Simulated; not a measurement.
The elements of this relaxed trial crystal are hidden behind letters.

```
lattice vectors (Å)
   3.1730    0.0000    0.0000
   0.0000    3.1730    0.0000
   0.0000    0.0000   13.3459
fractional positions
X 0.5000 0.5000 0.1626
X 0.0000 0.0000 0.3293
X 0.5000 0.5000 0.5000
X 0.5000 0.5000 0.8374
X 0.0000 0.0000 0.6707
Z 0.0000 0.0000 0.0000
```

Theory: DFT PBE, scalar-relativistic, plane waves, PAW. Cutoff 420 eV, Γ-centred 10×10×4 mesh (6-atom cell), Gaussian smearing of 0.10 eV, no spin polarisation.

* Space group: P4/mmm (No. 123)
* Conventional cell: a = 3.173 Å, c = 13.346 Å
* Volume per atom: 22.39 Å³
* Density: 6.08 g/cm³
* Formation energy: −0.18 eV/atom
* Gap on the 10×10×4 mesh of the 6-atom cell: 0 eV (a metal)

Energies are uncorrected and count from the elements' standard states at the same level.

Question: X is a d-block element of period 5 and Z is a p-block element of period 3. Which elements are they?

Answer: X = Zr, Z = Cl, so the formula is Zr5Cl. Density times volume gives a mean mass of 6.08 × 22.39/1.6605 = 82.0 u per atom, and this set has 81.9 u. Zr on a site of symmetry 4mm has 4 Cl at 3.12 Å and 8 Zr at 3.16–3.17 Å; Zr on a second site of symmetry 4mm has 12 Zr at 3.16–3.20 Å; Cl has 8 Zr at 3.12 Å and 4 Cl at 3.17 Å; 1 more site not described. Other sets within the hints have nearly the same mass, so mass alone doesn't settle it; this one was computed.

A structure relaxed within its symmetry needn't be a true minimum. Another cell of the same search, in P-6m2, lies 118 meV/atom lower, so this cell isn't the stable form at this level.

Wall time of the runs with 6 atoms in the input, where recorded: PBE single point, 41 s; PBE cell relaxation (3 runs), 1.8 to 2.8 min each. They ran on one thread of Intel Xeon at 2.5 GHz (Skylake/Cascade Lake). Launch command: `dft run input.yaml --threads 1 --pin off --max-ram 2560MiB --backend cpu --events-out ev --progress --plain --runs-dir out`. Each time covers all that its run computed. The hosts were shared, so the times are rough. The program was a development build.
